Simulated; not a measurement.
Relaxing arsenic (dhcp)

These are results of an electronic-structure code, DFT, revPBE, plane waves (420 eV) with PAW, scalar-relativistic, not measurements. (PAW data from PBE, frozen cores regenerated.)

k-point mesh 12×12×4, Fermi-Dirac smearing 0.1 eV, no spin polarisation. Cell and atoms relax.

Starting structure:

```yaml
crystal:
  lattice:
    - [2.9579811701, 0.0, 0.0]
    - [-1.478990585, 2.5616868372, 0.0]
    - [0.0, 0.0, 9.6607665014]
  atoms:
    - { symbol: As, position: [0.0, 0.0, 0.0] }
    - { symbol: As, position: [0.0, 0.0, 0.5] }
    - { symbol: As, position: [0.3333333333, 0.6666666667, 0.25] }
    - { symbol: As, position: [0.6666666667, 0.3333333333, 0.75] }
hamiltonian:
  xc: revpbe
  pseudopotentials:
    kind: paw
    paw:
      As: "pseudopotentials/As.paw"
basis:
  ecutwfc: 420
  fft_grid_basis: typed
kpoints:
  mp_grid: { grid: [12, 12, 4], shift: [0, 0, 0] }
magnetization:
  spin_polarized: false
scf:
  occupations: { method: fermi_dirac, width: 0.1 }
relax:
  max_steps: 60
  f_tol: 0.01
  cell: {}
```

Q: What cell does the relaxation end in?

A: P6_3/mmc with a = 2.989 Å, c = 10.118 Å (c/a = 3.384); 19.58 Å³ per atom against 18.30 at the start (7.0 %).

Q: How much energy does the relaxation gain?

A: 25.1 meV per atom.

Run time: the revPBE relaxation behind this (4 atoms in its input) took 18 s (wall time) on 2 threads of Intel Xeon Platinum 8488C (Sapphire Rapids). The command was `dft run input.yaml --threads 2 --pin off --max-ram 5120MiB --backend cpu --events-out ev --progress --plain --runs-dir out`. The host was shared, so the time is rough. The program was a development build.
